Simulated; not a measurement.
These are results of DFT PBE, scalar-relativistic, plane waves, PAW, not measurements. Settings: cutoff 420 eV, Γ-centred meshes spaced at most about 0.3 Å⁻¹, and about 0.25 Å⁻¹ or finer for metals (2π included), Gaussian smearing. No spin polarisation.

These are static total energies at zero pressure.

Two forms of ScGa5 were relaxed alike.

A.

```
Sc Ga
1.0
     4.06944    0.00000    0.00000
     0.00000    4.06944    0.00000
     0.00000    0.00000    6.78126
Sc Ga
1 5
Direct
  0.00000 0.00000 0.00000
  0.50000 0.00000 0.68935
  0.50000 0.00000 0.31065
  0.00000 0.50000 0.68935
  0.00000 0.50000 0.31065
  0.50000 0.50000 0.00000
```

B.

```
Sc Ga
1.0
     2.05799   -6.05398    0.00000
     2.05799    6.05398    0.00000
     0.00000    0.00000    4.33051
Sc Ga
1 5
Direct
  0.00000 0.00000 0.00000
  0.50000 0.50000 0.50000
  0.32801 0.67199 0.00000
  0.82957 0.17043 0.50000
  0.67199 0.32801 0.00000
  0.17043 0.82957 0.50000
```

**Question.** Which is lower in energy, and by how much?

**Answer.** A is lower, by 28 meV/atom. A has space group P4/mmm (No. 123), 18.7 Å³/atom and no gap on its mesh; B has Sc and Ga ordered on fcc sites, space group Cmmm (No. 65), 18.0 Å³/atom and no gap. Counting all near atoms (those within 1.25 times the shortest distance at each site; a plus sign parts nearer from farther groups; a slash parts the counts of unlike sites), A has Sc 12, Ga 1+8/12 and B has Sc 12, Ga 12. The lower one is the more open, so pressure narrows the difference. In A, Sc is surrounded by 12 Ga at 2.88–2.93 Å; Ga on a site of symmetry 2mm is surrounded by 1 Ga at 2.57 Å, 6 Ga at 2.88–2.93 Å and 2 Sc at 2.93 Å; Ga on a site of symmetry 4/mmm is surrounded by 4 Sc at 2.88 Å and 8 Ga at 2.93 Å. In B, Sc has 12 Ga at 2.93–2.99 Å; Ga on a site of symmetry mmm has 8 Ga at 2.91–3.00 Å and 4 Sc at 2.99 Å; Ga on a site of symmetry m2m is surrounded by 10 Ga at 2.79–3.00 Å and 2 Sc at 2.93 Å; 1 more site not described. Both come from invented guesses.

The k mesh leaves some 4 meV/atom of noise in the energy of each metallic cell. Cells relaxed within their symmetry can be saddle points.
